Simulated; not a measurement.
A set of 12 reactions (ligand exchange), with CCSD(T)/CBS values in kJ/mol:

| reaction | ΔE |
| --- | --- |
| `[MgH][O][SiH3]` + `N[SiH](N)N` → `N[SiH](N)N[SiH3]` + `[OH][MgH]` | 66.8 |
| `CBO` + H₂Te → `CB[TeH]` + H₂O | 62.0 |
| `FBBCl` + H₂Te → `ClB[TeH]` + `BF` | -92.2 |
| `[OH][SnH2][F]` + CH₃OH → `C[O][SnH2][OH]` + H–F | 39.4 |
| `C[BH][InH2]` + NH₃ → `[NH2][InH2]` + `BC` | -34.6 |
| `BC[SiH2]O` + `[NH2][ZnH]` → `O[SiH2][NH][ZnH]` + `BC` | -73.7 |
| `CNC([SiH3])S` + `[NH2][AlH][OH]` → `[OH][AlH][NH][SiH3]` + `CNCS` | -56.9 |
| `FBBCl` + `CC(=O)O` → `CC(=O)OBCl` + `BF` | -131.4 |
| `BC[SiH2]O` + `O[SiH](O)O` → `O[SiH2]O[SiH](O)O` + `BC` | -114.9 |
| `C[SiH](N)Br` + HCl → `C[SiH](N)Cl` + HBr | -1.5 |
| `BN(C)[SiH2]N` + `S[CH2][GeH3]` → `BS[CH2][GeH3]` + `CN[SiH2]N` | 34.7 |
| `OBN([SiH3])[SiH3]` + `[NH2][SnH3]` → `[SiH3][NH][SnH3]` + `OBN[SiH3]` | -10.3 |

Isolated molecules relaxed with PBE0-D4/def2-TZVP; ΔE leaves out vibrations. CCSD(T)/CBS is the MP2 limit (def2-TZVPP, def2-QZVPP) plus CCSD(T) − MP2 in def2-TZVPP, frozen cores. This one scheme is used for every species. Functionals use def2-TZVPP. B3LYP here is the variant with VWN-RPA as its local correlation; programs differ in this. Elements past krypton have def2 core potentials. For Br, Ge, In, Mg, Sn, Te outer-core shells are correlated without core-valence functions, which leaves a few kJ/mol of doubt a bond. Scalar relativity is left out up to krypton. Each species was taken in one conformer, which may not be the lowest.

Task: Give the mean, mean absolute and largest difference (level minus CCSD(T)/CBS, kJ/mol) for: PBE-D4, r2SCAN-D4, B3LYP-D4, ωB97X-V, B2PLYP, r2SCAN, PBE0, MP2/def2-TZVPP, SCS-MP2/def2-TZVPP, CCSD(T)/def2-TZVPP, HF/def2-QZVPP, MP2/def2-QZVPP, HF/CBS(def2), MP2/CBS(def2). (An estimate is asked.)

Result: the program gave:
```csv
level,mean,mean absolute,largest
PBE-D4,5.4,7.7,14.4
r2SCAN-D4,2.1,3.4,11.0
B3LYP-D4,2.0,3.8,14.1
ωB97X-V,3.0,4.2,15.8
B2PLYP,1.2,4.4,14.7
r2SCAN,2.4,3.8,12.3
PBE0,4.7,6.0,11.2
MP2/def2-TZVPP,-1.8,2.6,-11.1
SCS-MP2/def2-TZVPP,-1.0,3.7,8.4
CCSD(T)/def2-TZVPP,1.0,2.3,7.7
HF/def2-QZVPP,-0.7,14.9,30.0
MP2/def2-QZVPP,-2.4,2.7,-12.6
HF/CBS(def2),-0.7,15.0,30.0
MP2/CBS(def2),-2.8,3.5,-13.9
```

The largest T1 diagnostic in the set is 0.016, for `[NH2][InH2]` (customary mark 0.02).

CCSD(T)/CBS is a level of theory with its own doubt, and the functionals carry their triple-zeta basis error, so these figures describe this set and don't rank the functionals.

Wall-clock times of runs on species here (2 to 14 atoms): PBE-D4/def2-TZVPP single point (42 runs), 0.2 to 16 s each on 2 to 4 threads, plus one NVIDIA H100 GPU for one of the runs; r2SCAN-D4/def2-TZVPP single point (42 runs), 0.45 to 18 s each on 2 to 4 threads, plus one NVIDIA H100 GPU for one of the runs; MP2/def2-QZVPP single point (29 runs), 3.5 to 47 s each on 2 to 4 threads, plus one NVIDIA H100 GPU for 2 of the runs; PBE0-D4/def2-TZVP vibrational analysis (34 runs), 0.8 s to 3.2 min each on 2 to 4 threads, plus one NVIDIA H100 GPU for one of the runs. They ran on various AMD EPYC, Arm Neoverse and Intel Xeon processors (where recorded). Some hosts and some GPUs were shared, so the times are rough. The program was a development build.
